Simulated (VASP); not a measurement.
The system is SrGeO3.

```
CELL_PARAMETERS angstrom
3.59383 0.00000 0.00000
0.00000 3.59383 0.00000
0.00000 0.00000 3.59383
ATOMIC_POSITIONS crystal
Sr 0.00000 0.00000 0.00000
Ge 0.50000 0.50000 0.50000
O 0.50000 0.50000 0.00000
O 0.50000 0.00000 0.50000
O 0.00000 0.50000 0.50000
```

The cell was built by a generator and needn't be a form met in nature.

| Item | Value |
| --- | --- |
| Program | VASP 6.6.1 |
| Task | relaxation of cell and atoms |
| Functional | PBE |
| Potentials or basis | VASP PAW PBE potentials, release 64 (Sr_sv, Ge_d, O) |
| Cutoff | 600 eV |
| k mesh | 6 × 6 × 6 |
| Occupations | fermi-dirac, width 0.02 eV |
| Spin | no spin polarisation |

At the start: pressure 55.9 GPa; volume 9.28 Å³/atom.

How do energy, volume and symmetry change on relaxing?

Over 17 steps the energy falls by 314.4 meV/atom and the volume is 11.50 Å³/atom (+23.8 %); space group Pm-3m (No. 221, to 0.05 Å).

Step by step:
```csv
step,energy change (eV),largest force (eV/Å),pressure (GPa),volume (Å³)
1,0.0000,0.0000,55.95,46.42
2,-0.4191,0.0000,-21.11,71.78
3,-1.5709,0.0000,-0.92,57.84
4,-1.5718,0.0000,-0.16,57.59
5,-1.5717,0.0000,0.51,57.35
6,-1.5717,0.0000,0.45,57.36
7,-1.5717,0.0000,0.35,57.36
8,-1.5717,0.0000,0.39,57.36
9,-1.5717,0.0000,0.39,57.36
10,-1.5717,0.0000,0.39,57.36
11,-1.5717,0.0000,0.39,57.37
12,-1.5717,0.0000,0.40,57.37
13,-1.5717,0.0000,0.42,57.37
14,-1.5717,0.0000,0.34,57.38
15,-1.5718,0.0000,0.26,57.39
16,-1.5718,0.0000,0.23,57.42
17,-1.5719,0.0000,0.07,57.48
```

Final structure:
```xyz
5
Lattice="3.8593 0.0000 0.0000 0.0000 3.8593 0.0000 0.0000 0.0000 3.8593" Properties=species:S:1:pos:R:3 pbc="T T T"
Sr    0.0000    0.0000    0.0000
Ge    1.9297    1.9297    1.9297
O     1.9297    1.9297    0.0000
O     1.9297    0.0000    1.9297
O     0.0000    1.9297    1.9297
```

Caveat: the volume moved by over 15 % at a fixed basis, so the end points are rough.

The PBE cell relaxation behind this (5 atoms in its input) took 3.4 min (wall time) on one MPI rank of Intel Xeon Platinum 8559C (Emerald Rapids). Launch command: `mpirun -np 1 vasp_std > vasp.out`. The host was shared, so the time is rough.
